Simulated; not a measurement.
Ribbons are cut from the relaxed GaSb monolayer (P3m1, bond 2.62 Å, gap on the mesh 0.86 eV); N counts dimer lines (armchair) or zigzag chains, and the edge energy is per length, the mean of both edges over the sheet. Caps count from half an H2 molecule.

Method: DFT PBE, scalar-relativistic, plane waves, PAW.

Cutoff 420 eV, Gaussian smearing of 0.05 eV, energies at zero smearing, symmetry of each start kept, no spin polarisation.

```json
{"start": "armchair, N = 6 with H caps*", "atoms": "16", "k mesh": "1×1×5", "edge energy (eV/Å)": "0.050", "period (Å)": "7.315", "gap on the mesh (eV)": "1.44", "highest filled level or Fermi level under vacuum (eV)": "5.06"}
{"start": "armchair, N = 5 with H caps*", "atoms": "14", "k mesh": "1×1×5", "edge energy (eV/Å)": "0.063", "period (Å)": "7.271", "gap on the mesh (eV)": "1.51", "highest filled level or Fermi level under vacuum (eV)": "5.14"}
```

* ends far from its start.

Spin-orbit coupling is left out, which matters for the bands of heavy elements. An odd mesh misses points on the zone edge, so a gap read on it can be too wide.

Cost: 2 runs of about 78 core-minutes in all, on Arm Neoverse V2 (shared hosts).